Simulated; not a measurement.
# Equation of state of strontium, omega (AlB2-type)

All numbers below come from DFT, PBE, plane waves (420 eV) with PAW, scalar-relativistic.

The cell is scaled uniformly from the relaxed one, with fractional coordinates and shape fixed. Energies are extrapolated to zero smearing, pressures are those at the given smearing. Magnetic state: spin not included.

```
V (Å³/atom)  E − E₀ (meV/atom)  P (GPa)
     48.804               31.1     1.72
     51.022               12.9     1.05
     53.241                3.0     0.49
     55.459                0.0     0.01
     57.677                2.9    -0.40
     59.896               10.8    -0.75
     62.114               23.1    -1.04
```

Q: Fit a third-order Birch-Murnaghan equation.

A: V₀ = 55.41 Å³/atom, B₀ = 10.7 GPa, B₀′ = 3.1.

Time and hardware: 7 timed runs behind this (PBE equation of state; inputs of 3 atoms) took 13 to 16 s of wall time each (median 15 s), on one thread (processor not recorded). The program was a development build.
